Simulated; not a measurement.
Theory: DFT PBE, scalar-relativistic, plane waves, PAW. All cells share a 420 eV cutoff and Γ-centred k meshes spaced at most about 0.3 Å⁻¹ (about 0.25 or finer for metals, 2π included). No spin polarisation in the final relaxations.

Temperature and zero-point effects are left out.

Two relaxed structures of BeS₄:

A.

Space group P4/mmm (No. 123). a = 5.040 Å, b = 5.040 Å, c = 3.368 Å, α = 90.00°, β = 90.00°, γ = 90.00°
| atom | site | symmetry | x | y | z |
| --- | --- | --- | --- | --- | --- |
| Be | 1c | 4/mmm | 0.5000 | 0.5000 | 0.0000 |
| S | 4k | m.2m | 0.2535 | 0.2535 | 0.5000 |

B.

Space group I-43m (No. 217). a = 5.526 Å, b = 5.526 Å, c = 5.526 Å, α = 90.00°, β = 90.00°, γ = 90.00°
| atom | site | symmetry | x | y | z |
| --- | --- | --- | --- | --- | --- |
| Be | 2a | -43m | 0.0000 | 0.0000 | 0.0000 |
| S | 8c | .3m | 0.2258 | 0.2258 | 0.2258 |

Question: Which would you expect to be lower, and how large is the difference?

Answer: A is lower, by 258 meV/atom. A has space group P4/mmm (No. 123), 17.1 Å³/atom and no gap on its mesh; B has space group I-43m (No. 217), 16.9 Å³/atom and no gap. Counting S atoms around Be (those within 1.25 times the shortest such distance or 1.15 times the sum of covalent radii; a plus sign parts nearer from farther groups; the shortest distance is added where it exceeds 1.18 times the sum of covalent radii), A has Be 8 from 2.4 Å and B has Be 4+4. Even the lower one lies +0.28 eV/atom against the reference forms of the elements (uncorrected), so neither is stable at this level. Both come from invented guesses. A third cell relaxed alike, in Cmmm, lies 92 meV/atom below the lower of the two.

No dispersion correction is applied, so the spacing and binding between layers, chains or molecules are poorly described (I-43m), and this can change margins and order among such cells. Cells relaxed within their symmetry can be saddle points.

The lower energy of A can't be credited to its Be–S bonding: its eight contacts start at 2.4 Å, long for Be–S, whereas B keeps four shorter, roughly tetrahedral ones, the arrangement Be normally prefers. The difference probably lies in the sulfur sublattice. In A the S atoms form nearly square nets with stretched but still appreciable S–S interactions, while in B they are farther apart and largely unpaired.

With Be as a dication, four S atoms share only two extra electrons, so closed shells require catenation into polysulfide units with normal S–S single bonds. Neither structure achieves this, which leaves partly filled S 3p-derived bands and fits the absence of a gap in both. The lower Cmmm cell suggests that reduced symmetry helps, possibly by letting the S–S distances become unequal. The ordering therefore ranks two unfavourable bonding patterns and doesn't identify the ground state of BeS₄. Decomposition into zinc-blende BeS and sulfur is a stricter test than the elements, and should be more favourable still.

Run times: 3 of the runs behind this (PBE cell relaxation; inputs of 5 atoms) took 41 s to 2.2 min of wall time each, on one thread of Intel Xeon Platinum 8488C (Sapphire Rapids). Launch command: `dft run input.yaml --threads 1 --pin off --max-ram 2560MiB --backend cpu --events-out ev --progress --plain --runs-dir out`. The hosts were shared, and the program was a development build.
